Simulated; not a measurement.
**Stability checks on a candidate for TmH3**

The structure comes from a generated guess, relaxed at this level; another structure or a mixture of phases may lie lower.

Computed with DFT PBE, scalar-relativistic, plane waves, PAW, and for the lanthanide a 4f-in-core norm-conserving potential. Settings of the last relaxation (8-atom cell): 690 eV, 10×10×10 k points, Gaussian smearing of 0.02 eV, no spin polarisation.

```cif
data_structure
_symmetry_space_group_name_H-M 'P 1'
_symmetry_Int_Tables_number 1
_cell_length_a 4.0388
_cell_length_b 4.0388
_cell_length_c 4.0388
_cell_angle_alpha 90.000
_cell_angle_beta 90.000
_cell_angle_gamma 90.000
_cell_volume 65.88
loop_
_atom_site_label
_atom_site_type_symbol
_atom_site_fract_x
_atom_site_fract_y
_atom_site_fract_z
_atom_site_occupancy
Tm1 Tm 0.00000 0.00000 0.00000 1
Tm2 Tm 0.50000 0.50000 0.50000 1
H1 H 0.25000 0.00000 0.50000 1
H2 H 0.50000 0.75000 0.00000 1
H3 H 0.75000 0.00000 0.50000 1
H4 H 0.50000 0.25000 0.00000 1
H5 H 0.00000 0.50000 0.75000 1
H6 H 0.00000 0.50000 0.25000 1
```

The zero of energy is the elements' standard structures at the same level (H₂ as a molecule); no fitted shifts are applied.

**Question.** These tests were run: energy against the elements; random kick, then relaxation without symmetry; phonons on a 2×2×2 q mesh. What do they show?

**Answer.**

```csv
test,result
energy against the elements,−0.538 eV/atom
"random kick, then relaxation without symmetry",returns
phonons on a 2×2×2 q mesh,no imaginary mode on the mesh
```

It fails none of these tests. Other phases of the system weren't compared here, so this isn't yet thermodynamic stability.

With hydrogen, zero-point motion can shift formation energies by some tens of meV/atom. The kick test ran on a coarse mesh. The run for the phonons used a 10×10×10 k mesh.

The lanthanide is trivalent by construction, without f bands, f moments or other valences. The reference runs of the other elements, and any phases without the lanthanide, used 420 eV, which shifts energies against them by under 10 meV/atom. The lanthanide's reference is the lowest of its hcp, dhcp and fcc cells.

Wall time of the runs, where recorded: PBE single point (8 atoms), 5.2 s; PBE cell relaxation (2 runs, 8 atoms), 23 to 68 s each; PBE phonon run, 41 min. They ran on one thread of Intel Xeon at 2.5 GHz (Skylake/Cascade Lake). Launch command: `dft run input.yaml --threads 1 --pin off --max-ram 2560MiB --backend cpu --events-out ev --progress --plain --runs-dir out`. This isn't a like-for-like benchmark. The hosts were shared, so the times are rough. The program was a development build.
